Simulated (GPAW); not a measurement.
Runs of GPAW 26.7.0 on CuO. Symmetry: P4/nmm, No. 129, tetragonal system. Conventional cell: a = 3.175 Å, b = 3.175 Å, c = 4.650 Å, α = 90.00°, β = 90.00°, γ = 90.00°. Around Cu (site symmetry -4m2) lie 4 O at 2.02 Å and 4 Cu at 2.25 Å. Around O (site symmetry 4mm) lie 4 Cu at 2.02 Å. The cell was built by a generator and needn't be a form met in nature.

```csv
potentials or basis,cutoff (eV),data set,gap on the mesh (eV),pressure (GPa),largest force (eV/Å)
"GPAW PAW data sets (gpaw-data 1.2.1), pw",800,-,none,18.6,0.66
"SG15 ONCV 1.2, pw",1100,-,none,16.8,(a)
"PAW data sets generated in the run's folder for this functional, pw",800,-,none,18.6,0.66
"JTH PAW 2.0, PBE, pw",800,"Cu jth, O jth",none,16.6,0.86
```

Alike in all rows: task single point; level PBE; no spin polarisation; cell as given; k mesh 8 × 8 × 6; smearing fermi-dirac 0.05 eV.

Question: Estimate the missing entries.

Answer: (a) 0.90.

Caveats: the run has no spin polarisation; semilocal functionals often make such compounds metallic where correlation or magnetic order opens a gap, which also shifts bond lengths; with this Cu data set, volumes or pressures lay over 1.5 % or 2 GPa off other programs in two to four cells of ten (some runs); so large a pressure means that the cell lies far from this level's equilibrium, or that cutoff or potentials fall short (some runs); the program truncates these outside data sets (some runs).

A gap of «none» marks a metal or a gap under the smearing width.

The runs don't all hold the same shells in valence.

Run times: 4 timed runs behind this (PBE single point; inputs of 4 atoms) needed 93 s to 2.5 min of wall time each, on one thread of Arm Neoverse V1 or Arm Neoverse V2. The hosts were shared, so the times are rough.
